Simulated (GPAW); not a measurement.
# TiS (P-6m2) in GPAW: convergence with convergence criteria

Aim: find how far convergence criteria must go before the results for TiS settle, at RPBE. This setting moves, with any that are tied to it; all else stays.

Program: GPAW 26.7.0. These are calculated values, not measurements. Logs are shortened: lines on timing, memory, paths and dates and some standing lists are left out, and cuts for length are marked. The log counts tension as positive stress, the text compression.

## (1) Starting point

The structure is hexagonal, space group P-6m2 (No. 187). Conventional cell: a = 3.609 Å, b = 3.609 Å, c = 3.522 Å, α = 90.00°, β = 90.00°, γ = 120.00°. Around Ti (site symmetry -6m2) lie 6 S at 2.73 Å. S (site symmetry -6m2) is surrounded by 6 Ti at 2.73 Å.

The cell comes from a database or a generator and needn't be the stable form of this composition.

## (2) With convergence criteria density=0.001 energy=0.01 eigenstates=0.0001

The input, run.py:

```python
from ase.dft.bandgap import bandgap
from ase.io import read, write
from ase.units import GPa
from gpaw import GPAW, PW

atoms = read('POSCAR')

calc = GPAW(mode=PW(600),
            xc='RPBE',
            kpts={'size': (7, 7, 6), 'gamma': True},
            occupations={'name': 'fermi-dirac', 'width': 0.05},
            nbands=19,
            convergence={'density': 0.001, 'energy': 0.01, 'eigenstates': 0.0001},
            maxiter=100,
            txt='gpaw.txt')
atoms.calc = calc
energy = atoms.get_potential_energy()
forces = atoms.get_forces()
stress = atoms.get_stress()
calc.write('gs.gpw')
write('result.traj', atoms)
print(f'Energy: {energy:.6f} eV')
print('Forces (eV/A):')
print(forces.round(4))
print('Stress (GPa):', (stress / GPa).round(3))
print('Fermi level:', round(calc.get_fermi_level(), 4), 'eV')
print(f'Gap: {bandgap(calc)[0]:.4f} eV, direct: {bandgap(calc, direct=True)[0]:.4f} eV')
```

The input, POSCAR:

```
TiS
1.0
    3.6086577677      0.0000000000      0.0000000000
   -1.8043288839      3.1251893004      0.0000000000
    0.0000000000      0.0000000000      3.5218711900
Ti S
1 1
Direct
    0.0000000000      0.0000000000      0.0000000000
    0.6666666667      0.3333333333      0.5000000000
```

Potentials or basis: the program's PAW data sets (release 1.2.1) made for this functional, pw.

The run is started by

```bash
$ OMP_NUM_THREADS=1 python run.py
```

Run time: 6.4 s. Hardware: 1 thread of Intel Xeon 6975P-C (Granite Rapids), shared host; peak memory 0.16 GiB.

What came out:

| Property | Result |
| --- | --- |
| Free energy | -12.1863 eV |
| Pressure | -19.3 GPa |
| Band gap on the k mesh | none (metal or under the smearing width) |

## (3) With convergence criteria default

Edit run.py of step 2 so:

```diff
@@ -12,3 +12,2 @@
             nbands=19,
-            convergence={'density': 0.001, 'energy': 0.01, 'eigenstates': 0.0001},
             maxiter=100,
```

POSCAR is that of step 2.

Potentials or basis: the program's PAW data sets (release 1.2.1) made for this functional, pw.

The run is started by

```bash
$ OMP_NUM_THREADS=1 python run.py
```

It took 8 s on 1 thread of Intel Xeon 6975P-C (Granite Rapids), shared host; peak memory 0.15 GiB.

The run converged. Its results:

```yaml
Free_energy: -12.1863 eV
Pressure: -19.3 GPa
Band_gap_on_the_k_mesh: none (metal or under the smearing width)
```

## (4) With convergence criteria density=1e-05 energy=1e-05

Edit run.py of step 3 so:

```diff
@@ -12,2 +12,3 @@
             nbands=19,
+            convergence={'density': 1e-05, 'energy': 1e-05},
             maxiter=100,
```

POSCAR is that of step 3.

The run is started by

```bash
$ OMP_NUM_THREADS=1 python run.py
```

Run time: 8.2 s. Hardware: 1 thread of Intel Xeon 6975P-C (Granite Rapids), shared host; peak memory 0.16 GiB.

The run converged. Its results:

```
Free energy            : -12.1863 eV
Pressure               : -19.3 GPa
Band gap on the k mesh : none (metal or under the smearing width)
```

## (5) With convergence criteria density=1e-05 forces=0.0001

Edit run.py of step 4 so:

```diff
@@ -12,3 +12,3 @@
             nbands=19,
-            convergence={'density': 1e-05, 'energy': 1e-05},
+            convergence={'density': 1e-05, 'forces': 0.0001},
             maxiter=100,
```

POSCAR is that of step 4.

The run is started by

```bash
$ OMP_NUM_THREADS=1 python run.py
```

Run time: 8.7 s. Hardware: 1 thread of Intel Xeon 6975P-C (Granite Rapids), shared host; peak memory 0.16 GiB.

Results (log left out):

```
Free energy            : -12.1863 eV
Pressure               : -19.3 GPa
Band gap on the k mesh : none (metal or under the smearing width)
```

## (6) With convergence criteria density=1e-06 energy=1e-06 eigenstates=1e-10

Edit run.py of step 5 so:

```diff
@@ -12,3 +12,3 @@
             nbands=19,
-            convergence={'density': 1e-05, 'forces': 0.0001},
+            convergence={'density': 1e-06, 'energy': 1e-06, 'eigenstates': 1e-10},
             maxiter=100,
```

POSCAR is that of step 5.

Potentials or basis: the program's PAW data sets (release 1.2.1) made for this functional, pw.

The run is started by

```bash
$ OMP_NUM_THREADS=1 python run.py
```

gpaw.txt:

```text
__  _  _
 | _ |_)|_||  |
 |__||  | ||/\| - 26.7.0

Input parameters:
  mode=PW(ecut=600.0),
  convergence={'density': 1e-06, 'energy': 1e-06, 'eigenstates': 1e-10},
  kpts=MonkhorstPack(size=(7, 7, 6), gamma=True),
  maxiter=100,
  nbands=19,
  occupations=Occupations(name='fermi-dirac', width=0.05),
  xc=XC(name='RPBE')

Diagonalizing LCAO Hamiltonian
Converting LCAO to pw mode

            S

       Ti

Atoms  # Å, Bohr magnetons
|   | symbol |        x |        y |        z |    initial magnetic moments |
|---|--------|----------|----------|----------|-----------------------------|
| 0 |     Ti | 0.000000 | 0.000000 | 0.000000 | ( 0.0000,  0.0000,  0.0000) |
| 1 |      S | 1.804329 | 1.041730 | 1.760936 | ( 0.0000,  0.0000,  0.0000) |

Unit cell  # Å
| periodic |         x |        y |        z |  lengths |     angles |
|----------|-----------|----------|----------|----------|------------|
|      yes |  3.608658 | 0.000000 | 0.000000 | 3.608658 |  90.000000 |
|      yes | -1.804329 | 3.125189 | 0.000000 | 3.608658 |  90.000000 |
|      yes |  0.000000 | 0.000000 | 3.521871 | 3.521871 | 120.000000 |

Number of symmetries: 12
Symmetry operations  # r_c * U_cc + t_c -> r_c
|    | kind |            matrix            |
|----|------|------------------------------|
|  0 |  σ   |  1, 1, 0,  0,-1, 0,  0, 0, 1 |
|  1 |  C2  |  1, 1, 0,  0,-1, 0,  0, 0,-1 |
|  2 |  E   |  1, 0, 0,  0, 1, 0,  0, 0, 1 |
|  3 |  σ   |  1, 0, 0,  0, 1, 0,  0, 0,-1 |
|  4 |  C3  |  0, 1, 0, -1,-1, 0,  0, 0, 1 |
|  5 |  S3  |  0, 1, 0, -1,-1, 0,  0, 0,-1 |
|  6 |  σ   |  0,-1, 0, -1, 0, 0,  0, 0, 1 |
|  7 |  C2  |  0,-1, 0, -1, 0, 0,  0, 0,-1 |
|  8 |  σ   | -1, 0, 0,  1, 1, 0,  0, 0, 1 |
|  9 |  C2  | -1, 0, 0,  1, 1, 0,  0, 0,-1 |
| 10 |  C3  | -1,-1, 0,  1, 0, 0,  0, 0, 1 |
| 11 |  S3  | -1,-1, 0,  1, 0, 0,  0, 0,-1 |

BZ-sampling:
  Number of BZ points: 294
  Number of IBZ points: 32

  Monkhorst-Pack size: [7, 7, 6]
  Monkhorst-Pack shift: [0.0, 0.0, 0.08333333333333333]

K-points  # in reciprocal-cell coordinates
|     |                                coordinates |     weight |
|-----|--------------------------------------------|------------|
|   0 | (  0.00000000,   0.00000000,   0.00000000) | 0.00340136 |
|   1 | (  0.00000000,   0.00000000,   0.16666667) | 0.00680272 |
|   2 | (  0.00000000,   0.00000000,   0.33333333) | 0.00680272 |
|   3 | (  0.00000000,   0.00000000,   0.50000000) | 0.00340136 |
|   4 | (  0.14285714,   0.00000000,   0.00000000) | 0.02040816 |
|   5 | (  0.14285714,   0.00000000,   0.16666667) | 0.04081633 |
|   6 | (  0.14285714,   0.00000000,   0.33333333) | 0.04081633 |
|   7 | (  0.14285714,   0.00000000,   0.50000000) | 0.02040816 |
|   8 | (  0.28571429,  -0.14285714,   0.00000000) | 0.02040816 |
|   9 | (  0.28571429,  -0.14285714,   0.16666667) | 0.04081633 |
| ... |                                            |            |
|  31 | (  0.42857143,   0.42857143,   0.50000000) | 0.02040816 |

Plane wave coefficients: 1336
Cutoff: 600.0 eV

Spin-components: 1 (collinear spins)
Bands:           19
Projectors:      11
Spin-degeneracy: 2
Datatype:        complex128

Parallelization:
  kpt:    1
  domain: 1
  band:   1

Density:
  Valence electrons: 18.0
  Components: 1
  Grid points: [21 21 20]
  Charge: 0.0  # |e|

Potential:
  Grid points: [21 21 20]

species:
  Ti:
    name:    Titanium
    Z:       22.0
    valence: 12
    core:    10
    charge:  0.0  # [|e|]
    compensation charges:
      type: gauss
      rc: 0.38  # [Å]
      lmax: 2
    cutoffs:
      filter: 2.23  # [Å]
      core: 1.02  # [Å]
    projectors
    | kind |    occ | energy [eV] | rcut [Å] |
    |------|--------|-------------|----------|
    |   3s |  2.000 |     -62.726 |    1.270 |
    |   4s |  2.000 |      -4.420 |    1.270 |
    |   3p |  6.000 |     -38.898 |    1.058 |
    |   4p |  0.000 |      -1.472 |    1.058 |
    |   3d |  2.000 |      -4.207 |    1.058 |
    |    d |        |      23.004 |    1.058 |

    Using partial waves for Ti as LCAO basis

  S:
    name:    Sulfur
    Z:       16.0
    valence: 6
    core:    10
    charge:  0.0  # [|e|]
    compensation charges:
      type: gauss
      rc: 0.24  # [Å]
      lmax: 2
    cutoffs:
      filter: 1.77  # [Å]
      core: 1.66  # [Å]
    projectors
    | kind |    occ | energy [eV] | rcut [Å] |
    |------|--------|-------------|----------|
    |   3s |  2.000 |     -17.247 |    0.974 |
    |   3p |  4.000 |      -6.991 |    0.979 |
    |    s |        |       9.964 |    0.974 |
    |    p |        |      20.220 |    0.979 |
    |    d |        |       0.000 |    0.900 |

    Using partial waves for S as LCAO basis

Reference energy: -34090.184337  # eV

eigensolver:
  PPCG
  Converge bands: occupied
  niter=2

density mixing:
  MSR1-Mixer
  Pratt-step length: 0.05
  Maximum mixing coefficient: 0.75
  Old densities: 10
  SVD Regularization: 0.005
  Good broyden scale: 1.0
  Trust region scale: 1.0
  Backstep threshold: 4.0
  History deletion threshold: 6.0
  Fourier metric: weight=20.0, sigma=0.015

occupation numbers:
  Fermi-Dirac:
    width: 0.0500  # eV

poisson solver:
  ecut: 4800.0  # eV

xc functional:
  name: RPBE with 2 nearest neighbor stencil

convergence criteria:
- Maximum integral of absolute [dens]ity change: 1e-06 electrons / valence electron
- Maximum [total energy] change in last 3 cyles: 1e-06 eV / valence electron
- Maximum integral of absolute [eigenst]ate change: 1e-10 eV^2 / valence electron
maximum number of iterations: 100

SCF iterations
|iter     | |      energy | eigst |  dens |
|---------|-|-------------|-------|-------|
|iter:   1| |  -12.359743 | -0.01 |       |
|iter:   2| |  -12.287312 | -2.28 | -1.26 |
|iter:   3| |  -12.167316 | -1.89 | -1.33 |
|iter:   4| |  -12.175228 | -3.39 | -1.69 |
|iter:   5| |  -12.183265 | -3.10 | -1.90 |
|iter:   6| |  -12.183348 | -4.51 | -2.83 |
|iter:   7| |  -12.183358 | -5.87 | -3.33 |
|iter:   8| |  -12.183361c| -6.95 | -3.95 |
|iter:   9| |  -12.183360c| -8.68 | -4.76 |
|iter:  10| |  -12.183361c| -9.92 | -5.41 |
|iter:  11| |  -12.183361c|-10.30c| -6.11c|

Converged in 11 steps
Energy contributions relative to reference atoms: (reference = -34090.184337)

Energy contributions:
  Kinetic:          -4.153398
  Coulomb:           0.735035
  Zero:              0.071993
  External:          0.000000
  Xc:               -8.834009
  Entropy:          -0.005963
  Spinorbit:         0.000000
  ----------------------------
  Free energy:     -12.186342
  Extrapolated:    -12.183361

dipole moment: (-4.370875, -10.688946, -11.167153)  # |e|*Ang

Fermi level: 7.123
Eigenvalues  # (at kpt = [0.000, 0.000, 0.000])
| band index |      eig [eV] | occ [0-2] |
|------------|---------------|-----------|
|          0 |       -50.928 |     2.000 |
|          1 |       -27.158 |     2.000 |
|          2 |       -27.016 |     2.000 |
|          3 |       -27.016 |     2.000 |
|          4 |        -7.213 |     2.000 |
|          5 |         4.278 |     2.000 |
[... 9 lines left out ...]
|         15 |        14.648 |     0.000 |
|         16 |        14.648 |     0.000 |
|        ... |               |           |
|         18 |        20.537 |     0.000 |

No gap
No difference between direct/indirect transitions

Forces  # eV/Ang
|        x |       y |       z |
|----------|---------|---------|
|  0.00000 | 0.00000 | 0.00000 |  # Ti   0
| -0.00000 | 0.00000 | 0.00000 |  # S    1

Stress tensor  # eV/Ang^3
|        x |        y |        z |
|----------|----------|----------|
| 0.112810 | 0.000000 | 0.000000 |
| 0.000000 | 0.112810 | 0.000000 |
| 0.000000 | 0.000000 | 0.136514 |

# Writing to gs.gpw (mode='')
```

stdout:

```text
Energy: -12.183361 eV
Forces (eV/A):
[[ 0.  0.  0.]
 [-0.  0.  0.]]
Stress (GPa): [18.074 18.074 21.872  0.     0.     0.   ]
Fermi level: 7.123 eV
Gap: 0.0000 eV, direct: 0.0000 eV
```

Run time: 9.3 s. Hardware: 1 thread of Intel Xeon 6975P-C (Granite Rapids), shared host; peak memory 0.15 GiB.

What came out:

```
Free energy            : -12.1863 eV
Pressure               : -19.3 GPa
Band gap on the k mesh : none (metal or under the smearing width)
```

## (7) Result

```csv
convergence criteria,"energy less the tightest run, at zero smearing (meV/atom)",SCF cycles,CPU time (s),peak memory (GiB)
density=0.001 energy=0.01 eigenstates=0.0001,0.00,7,6.4,0.16
default,0.00,9,8,0.15
density=1e-05 energy=1e-05,0.00,10,8.2,0.16
density=1e-05 forces=0.0001,0.00,11,8.7,0.16
density=1e-06 energy=1e-06 eigenstates=1e-10,0.00,11,9.3,0.15
```

Against the tightest run, the energy stays within 1 meV/atom from density=0.001 energy=0.01 eigenstates=0.0001 on. The tightest run that finished is the yardstick and may itself not be fully converged.

Caveats: so large a pressure means that the cell lies far from this level's equilibrium, or that cutoff or potentials fall short.
